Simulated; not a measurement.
The elements of this relaxed trial crystal are hidden behind letters.

```
lattice vectors (Å)
   4.3445    0.0000    0.0000
   0.0000    4.3445    0.0000
   0.0000    0.0000    4.3445
fractional positions
X 0.0000 0.5000 0.5000
X 0.5000 0.0000 0.5000
X 0.5000 0.5000 0.0000
Z 0.0000 0.0000 0.0000
Q 0.5000 0.5000 0.5000
```

Theory: DFT PBE, scalar-relativistic, plane waves, PAW. Cutoff 420 eV, Γ-centred 10×10×10 mesh (5-atom cell), Gaussian smearing of 0.10 eV, no spin polarisation.

* Space group: Pm-3m (No. 221)
* Conventional cell: a = 4.345 Å
* Volume per atom: 16.40 Å³
* Density: 6.70 g/cm³
* Formation energy: −0.12 eV/atom
* Gap on the 10×10×10 mesh of the 5-atom cell: 0 eV (a metal)

Energies are uncorrected and count from the elements' standard states at the same level.

Problem. X is a d-block element of period 4, Z is a p-block element of period 5 and Q is a p-block element of period 2. Which elements are they?

Solution. X = Zn, Z = Sn, Q = O, so the formula is Zn3SnO, here in the antiperovskite type. Density times volume gives a mean mass of 6.70 × 16.40/1.6605 = 66.2 u per atom, and this set has 66.2 u. Around Zn lie 2 O at 2.17 Å, 4 Sn at 3.07 Å and 8 Zn at 3.07 Å; Sn has 12 Zn at 3.07 Å; O is surrounded by 6 Zn at 2.17 Å. Other sets within the hints have nearly the same mass, so mass alone doesn't settle it; this one was computed.

Symmetry constrained the relaxation, so the result can be a saddle point.

Wall times with 5 atoms in the input, where recorded: PBE single point, 4.5 s; PBE cell relaxation (2 runs), 30 to 77 s each. They ran on one thread of AMD EPYC (Zen 3). Launch command: `dft run input.yaml --threads 1 --pin off --max-ram 2560MiB --backend cpu --events-out ev --progress --plain --runs-dir out`. The times give a sense of scale, and aren't a controlled comparison. The hosts were shared with other jobs. The program was a development build.
